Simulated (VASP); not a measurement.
# MgO in VASP: relaxation of the atoms with PBE+D3(BJ)

Aim: the relaxation of the atoms of MgO with PBE+D3(BJ).

All numbers are computed with VASP 6.6.1; they aren't measurements. Logs are shortened: lines on timing, memory, paths and dates and some standing lists are left out, and cuts for length are marked.

### Step 1. Starting point

The cell holds a slab with vacuum, 10 atoms: a = 3.008 Å, b = 3.008 Å, c = 23.507 Å, α = 90.00°, β = 90.00°, γ = 90.00°.

The cell was built by a generator and needn't be a form met in nature.

### Step 2. Relaxation of the atoms, PBE+D3(BJ)

INCAR

```
SYSTEM = MgO
  ALGO = Normal
  EDIFF = 1E-6
  EDIFFG = -0.01
  ENCUT = 520
  GGA = PE
  IBRION = 2
  ISIF = 2
  ISMEAR = 1
  IVDW = 12
  KPAR = 4
  LASPH = .TRUE.
  LCHARG = .FALSE.
  LREAL = .FALSE.
  LWAVE = .FALSE.
  NELM = 100
  NSW = 60
  PREC = Accurate
  SIGMA = 0.2
```

KPOINTS

```
k-points
0
G
  14 14 1
  0 0 0
```

POSCAR

```
MgO
1.0
    3.0078079454      0.0000000000      0.0000000000
    0.0000000000      3.0078079454      0.0000000000
    0.0000000000      0.0000000000     23.5070000000
Mg O
5 5
Direct
    0.0000000000      0.0000000000      0.3190538988
    0.5000000000      0.5000000000      0.4095308374
    0.0000000000      0.0000000000      0.5000077760
    0.5000000000      0.5000000000      0.5904847145
    0.0000000000      0.0000000000      0.6809616531
    0.5000000000      0.5000000000      0.3190538988
    1.0000000000      1.0000000000      0.4095308374
    0.5000000000      0.5000000000      0.5000077760
    1.0000000000      1.0000000000      0.5904847145
    0.5000000000      0.5000000000      0.6809616531
```

Potentials or basis: VASP PAW PBE potentials, release 64 (Mg, O).

Command:

```bash
$ cat potpaw_PBE.64/Mg/POTCAR potpaw_PBE.64/O/POTCAR > POTCAR
$ mpirun -np 4 vasp_std > vasp.out
```

OUTCAR:

```text
SYSTEM = MgO
   EDIFF = 1E-6
   EDIFFG = -0.01
   ENCUT = 520
   GGA = PE
   IBRION = 2
   ISIF = 2
   ISMEAR = 1
   IVDW = 12
   LASPH = .TRUE.
   LREAL = .FALSE.
   NELM = 100
   NSW = 60
   PREC = Accurate
 IVDW          = 12

 ion  position               nearest neighbor table
   1  0.000  0.000  0.319-   6 2.13   6 2.13   6 2.13   6 2.13   7 2.13   2 3.01   2 3.01   2 3.01
                             2 3.01
   2  0.500  0.500  0.410-   7 2.13   7 2.13   7 2.13   7 2.13   8 2.13   6 2.13   3 3.01   3 3.01
                             1 3.01   3 3.01   1 3.01   1 3.01   3 3.01   1 3.01
   3  0.000  0.000  0.500-   9 2.13   8 2.13   8 2.13   8 2.13   8 2.13   7 2.13   4 3.01   4 3.01
                             4 3.01   4 3.01   2 3.01   2 3.01   2 3.01   2 3.01
   4  0.500  0.500  0.590-   8 2.13   9 2.13   9 2.13   9 2.13   9 2.13  10 2.13   3 3.01   3 3.01
                             3 3.01   3 3.01   5 3.01   5 3.01   5 3.01   5 3.01
   5  0.000  0.000  0.681-  10 2.13  10 2.13  10 2.13  10 2.13   9 2.13   4 3.01   4 3.01   4 3.01
                             4 3.01
   6  0.500  0.500  0.319-   1 2.13   1 2.13   1 2.13   1 2.13   2 2.13
   7  0.000  0.000  0.410-   2 2.13   2 2.13   2 2.13   2 2.13   3 2.13   1 2.13
   8  0.500  0.500  0.500-   4 2.13   3 2.13   3 2.13   3 2.13   3 2.13   2 2.13
   9  0.000  0.000  0.590-   3 2.13   4 2.13   4 2.13   4 2.13   4 2.13   5 2.13
  10  0.500  0.500  0.681-   5 2.13   5 2.13   5 2.13   5 2.13   4 2.13

  LATTYP: Found a simple tetragonal cell.
 ALAT       =     3.0078079454
 C/A-ratio  =     7.8153261201

  Lattice vectors:

 A1 = (   3.0078079454,   0.0000000000,   0.0000000000)
 A2 = (   0.0000000000,   3.0078079454,   0.0000000000)
 A3 = (   0.0000000000,   0.0000000000,  23.5070000000)

Analysis of symmetry for initial positions (statically):
=====================================================================
 Subroutine PRICEL returns:
 Original cell was already a primitive cell.

 Routine SETGRP: Setting up the symmetry group for a
 simple tetragonal supercell.

 Subroutine GETGRP returns: Found 16 space group operations
 (whereof  8 operations were pure point group operations)
 out of a pool of 16 trial point group operations.

The static configuration has the point symmetry C_4v.
 The point group associated with its full space group is D_4h.

Analysis of symmetry for dynamics (positions and initial velocities):
=====================================================================
 Subroutine PRICEL returns:
 Original cell was already a primitive cell.

 Routine SETGRP: Setting up the symmetry group for a
 simple tetragonal supercell.

 Subroutine GETGRP returns: Found 16 space group operations
 (whereof  8 operations were pure point group operations)
 out of a pool of 16 trial point group operations.

The dynamic configuration has the point symmetry C_4v.
 The point group associated with its full space group is D_4h.

 Subroutine INISYM returns: Found 16 space group operations
 (whereof  8 operations are pure point group operations),
 and found     1 'primitive' translations

----------------------------------------------------------------------------------------

                                     Primitive cell

  volume of cell :     212.6657

  direct lattice vectors                    reciprocal lattice vectors
     3.007807945  0.000000000  0.000000000     0.332468036  0.000000000  0.000000000
     0.000000000  3.007807945  0.000000000     0.000000000  0.332468036  0.000000000
     0.000000000  0.000000000 23.507000000     0.000000000  0.000000000  0.042540520

  length of vectors
     3.007807945  3.007807945 23.507000000     0.332468036  0.332468036  0.042540520

  position of ions in fractional coordinates (direct lattice)
     0.000000000  0.000000000  0.319053899
     0.500000000  0.500000000  0.409530837
     0.000000000  0.000000000  0.500007776
     0.500000000  0.500000000  0.590484715
     0.000000000  0.000000000  0.680961653
     0.500000000  0.500000000  0.319053899
     0.000000000  0.000000000  0.409530837
     0.500000000  0.500000000  0.500007776
     0.000000000  0.000000000  0.590484715
     0.500000000  0.500000000  0.680961653

  ion indices of the primitive-cell ions
   primitive index   ion index
                 1           1
                 2           2
                 3           3
                 4           4
                 5           5
                 6           6
                 7           7
                 8           8
                 9           9
                10          10

----------------------------------------------------------------------------------------

 KPOINTS: k-points

Automatic generation of k-mesh.
 Grid dimensions read from file:
 generate k-points for:   14   14    1

 Generating k-lattice:

  Cartesian coordinates                     Fractional coordinates (reciprocal lattice)
     0.023747717  0.000000000  0.000000000     0.071428571  0.000000000  0.000000000
     0.000000000  0.023747717  0.000000000     0.000000000  0.071428571  0.000000000
     0.000000000  0.000000000  0.042540520     0.000000000  0.000000000  1.000000000

  Length of vectors
     0.023747717  0.023747717  0.042540520

  Shift w.r.t. Gamma in fractional coordinates (k-lattice)
     0.000000000  0.000000000  0.000000000

 Subroutine IBZKPT returns following result:
 ===========================================

 Found     36 irreducible k-points:

 Following reciprocal coordinates:
            Coordinates               Weight
  0.000000  0.000000  0.000000      1.000000
  0.071429  0.000000  0.000000      4.000000
  0.142857  0.000000  0.000000      4.000000
  0.214286  0.000000  0.000000      4.000000
  0.285714  0.000000  0.000000      4.000000
  0.357143  0.000000  0.000000      4.000000
[... 16 lines left out ...]
  0.285714  0.214286  0.000000      8.000000
  0.357143  0.214286  0.000000      8.000000
 [... further k-points ...]
   k-points           NKPTS =     36   k-points in BZ     NKDIM =     36   number of bands    NBANDS=     26
   number of dos      NEDOS =    301   number of ions     NIONS =     10
   total plane-waves  NPLWV = 103680
   dimension x,y,z NGX =    24 NGY =   24 NGZ =  180
   dimension x,y,z NGXF=    48 NGYF=   48 NGZF=  360
   ions per type =               5   5
   NGX,Y,Z   is equivalent  to a cutoff of  13.27, 13.27, 12.73 a.u.
   NGXF,Y,Z  is equivalent  to a cutoff of  26.53, 26.53, 25.46 a.u.
 SYSTEM =  MgO
   PREC   = accura    normal or accurate (medium, high low for compatibility)
   ISTART =      0    job   : 0-new  1-cont  2-samecut
   ICHARG =      2    charge: 1-file 2-atom 10-const
   ISPIN  =      1    spin polarized calculation?
   LNONCOLLINEAR =      F non collinear calculations
   LSORBIT =      F    spin-orbit coupling
   LASPH  =      T    aspherical Exc in radial PAW
   ENCUT  =  520.0 eV  38.22 Ry    6.18 a.u.   5.59  5.59 43.71*2*pi/ulx,y,z
   NELM   =    100;   NELMIN=  2; NELMDL= -5     # of ELM steps
   EDIFF  = 0.1E-05   stopping-criterion for ELM
   LREAL  =      F    real-space projection
   EDIFFG = -.1E-01   stopping-criterion for IOM
   NSW    =     60    number of steps for IOM
   IBRION =      2    ionic relax: 0-MD 1-quasi-New 2-CG
   NFREE  =      1    steps in history (QN), initial steepest desc. (CG)
   ISIF   =      2    stress and relaxation
   ISYM   =      2    0-nonsym 1-usesym 2-fastsym
   POTIM  = 0.5000    time-step for ionic-motion
   TEBEG  =    0.0;   TEEND  =   0.0 temperature during run
   PSTRESS=    0.0 pullay stress
   NELECT =      40.0000    total number of electrons
   NUPDOWN=      -1.0000    fix difference up-down
   EMIN   =  10.00;   EMAX   =-10.00  energy-range for DOS
   EFERMI =   0.00;   METHOD = LEGACY
   ISMEAR =     1;   SIGMA  =   0.20  broadening in eV -4-tet -1-fermi 0-gaus
   EFERMI_NEDOS =   21; number of points for ismear=-14 and -15
   IALGO  =     38    algorithm
   IMIX   =      4    mixing-type and parameters
     AMIX     =   0.40;   BMIX     =  1.00
     AMIX_MAG =   1.60;   BMIX_MAG =  1.00
  volume/ion in A,a.u.               =      21.27       143.51
  Fermi-wavevector in a.u.,A,eV,Ry     =   0.937985  1.772534 11.970610  0.879815
  Thomas-Fermi vector in A             =   2.065151
   LORBIT       =      0    0 simple, 1 ext, 2 COOP (PROOUT), +10 PAW based schemes
   GGA     = PE    functional components
   LHFCALC =     F    Hartree Fock is set to
   AEXX    =    0.0000 exact exchange contribution
   IVDW    =    12    specifies the selected vdW correction
   LEPSILON=     F    determine dielectric tensor
   LRPA    =     F    only Hartree local field effects (RPA)
 conjugate gradient relaxation of ions
 non-spin polarized calculation
 Methfessel and Paxton  Order N= 1 SIGMA  =   0.20
  energy-cutoff  :      520.00
  volume of cell :      212.67
 maximum number of plane-waves:      5763
 NGX is ok and might be reduce to    24
   NGX = 11   NGY = 11   NGZ = 87

--------------------------------------- Ionic step        1  -------------------------------------------

 number of electron      40.0000001 magnetization

 Free energy of the ion-electron system (eV)
  ---------------------------------------------------
  ext. energy  EPLUGINS =         0.00000000
  ---------------------------------------------------
  free energy    TOTEN  =       -58.50969208 eV

  energy without entropy =      -58.52541914  energy(sigma->0) =      -58.51493443

------------------------ aborting loop because EDIFF is reached ----------------------------------------

 Edisp (eV)   -2.27439

 E8    (eV) :    -0.9148
[... 129 lines left out ...]
  FREE ENERGIE OF THE ION-ELECTRON SYSTEM (eV)
  ---------------------------------------------------
  free  energy   TOTEN  =       -60.8101520694 eV

  energy  without entropy=      -60.8305690202  energy(sigma->0) =      -60.81695772

[... ionic steps 4 to 10 ...]

--------------------------------------- Ionic step       11  -------------------------------------------

 number of electron      40.0000001 magnetization

------------------------ aborting loop because EDIFF is reached ----------------------------------------
[... 91 lines left out ...]
--------------------------------------- Ionic step       13  -------------------------------------------

 number of electron      40.0000001 magnetization

 Free energy of the ion-electron system (eV)
  ---------------------------------------------------
  ext. energy  EPLUGINS =         0.00000000
  ---------------------------------------------------
  free energy    TOTEN  =       -58.52024900 eV

  energy without entropy =      -58.54008302  energy(sigma->0) =      -58.52686034

 E-fermi :  -1.5135     XC(G=0):  -5.5539

 val. band max:       -1.5369761536   @ k =   0.0000   0.0000   0.0000
 cond. band min:       2.0781434921   @ k =   0.0000   0.0000   0.0000
 fundamental gap:      3.6151196457
 Fermi energy:        -1.5135079487

 k-point     1 :       0.0000    0.0000    0.0000
  band No.  band energies     occupation
      1     -18.6184      2.00000
      2     -18.2215      2.00000
      3     -17.6802      2.00000
      4     -17.2492      2.00000
      5     -17.1507      2.00000
      6      -5.3162      2.00000
[... 685 lines left out ...]
     25       7.3071      0.00000
     26       7.5588      0.00000

 [... further k-points ...]

------------------------ aborting loop because EDIFF is reached ----------------------------------------

 Edisp (eV)   -2.30302

 E8    (eV) :    -0.9271
[... 33 lines left out ...]
  FREE ENERGIE OF THE ION-ELECTRON SYSTEM (eV)
  ---------------------------------------------------
  free  energy   TOTEN  =       -60.8232659095 eV

  energy  without entropy=      -60.8430999303  energy(sigma->0) =      -60.82987725

 reached required accuracy - stopping structural energy minimisation
```

Run time: 9.2 min. Hardware: 4 MPI ranks of Intel Xeon Platinum 8488C (Sapphire Rapids), shared host; peak memory 0.43 GiB.

What came out:

```yaml
Free_energy: -60.8233 eV
Energy_gained_by_relaxing: 3.9 meV/atom
Ionic_steps: 13
Largest_force_after_relaxing: 0.006 eV/Å
Band_gap_on_the_k_mesh: 3.62 eV, direct
Dispersion_energy_per_atom: -0.230 eV
```

Forces on the atoms (eV/Å):
```
Mg   0.000  0.000 -0.004
Mg   0.000  0.000  0.006
Mg   0.000  0.000  0.000
Mg   0.000  0.000 -0.006
Mg   0.000  0.000  0.004
O    0.000  0.000  0.004
O    0.000  0.000  0.000
O    0.000  0.000  0.000
O    0.000  0.000  0.000
O    0.000  0.000 -0.004
```

The path:
| step | energy change (eV) | largest force (eV/Å) | pressure (GPa) |
| --- | --- | --- | --- |
| 1 | 0.0000 | 0.5665 | -3.82 |
| 2 | -0.0255 | 0.1323 | -3.75 |
| 3 | -0.0261 | 0.1358 | -3.73 |
| 4 | -0.0286 | 0.1032 | -3.67 |
| 5 | -0.0293 | 0.1196 | -3.63 |
| 6 | -0.0315 | 0.1099 | -3.56 |
| 7 | -0.0364 | 0.0781 | -3.33 |
| 8 | -0.0378 | 0.1139 | -2.85 |
| 9 | -0.0386 | 0.0619 | -3.05 |
| 10 | -0.0390 | 0.0364 | -3.00 |
| 11 | -0.0391 | 0.0310 | -3.01 |
| 12 | -0.0392 | 0.0228 | -3.01 |
| 13 | -0.0392 | 0.0056 | -3.01 |

Final structure:
```cif
data_structure
_symmetry_space_group_name_H-M 'P 1'
_symmetry_Int_Tables_number 1
_cell_length_a 3.0078
_cell_length_b 3.0078
_cell_length_c 23.5070
_cell_angle_alpha 90.000
_cell_angle_beta 90.000
_cell_angle_gamma 90.000
_cell_volume 212.67
loop_
_atom_site_label
_atom_site_type_symbol
_atom_site_fract_x
_atom_site_fract_y
_atom_site_fract_z
_atom_site_occupancy
Mg1 Mg 0.00000 0.00000 0.32268 1
Mg2 Mg 0.50000 0.50000 0.41080 1
Mg3 Mg 0.00000 0.00000 0.50001 1
Mg4 Mg 0.50000 0.50000 0.58921 1
Mg5 Mg 0.00000 0.00000 0.67733 1
O1 O 0.50000 0.50000 0.32048 1
O2 O 0.00000 0.00000 0.41121 1
O3 O 0.50000 0.50000 0.50001 1
O4 O 0.00000 0.00000 0.58880 1
O5 O 0.50000 0.50000 0.67953 1
```

Levels at points of the mesh, in eV from the valence-band top:
| k point | band 18 | band 19 | band 20 | band 21 | band 22 | band 23 |
| --- | --- | --- | --- | --- | --- | --- |
| (0.00, 0.00, 0.00) | -0.12 | 0.00 | 0.00 | 3.62 | 3.81 | 5.17 |
| (0.50, 0.00, 0.00) | -0.50 | -0.22 | -0.22 | 6.82 | 6.85 | 7.70 |
| (0.50, 0.50, 0.00) | -1.45 | -0.54 | -0.51 | 8.37 | 8.42 | 9.44 |

Expect the measured gap to be larger: semilocal functionals such as PBE lack the derivative discontinuity.
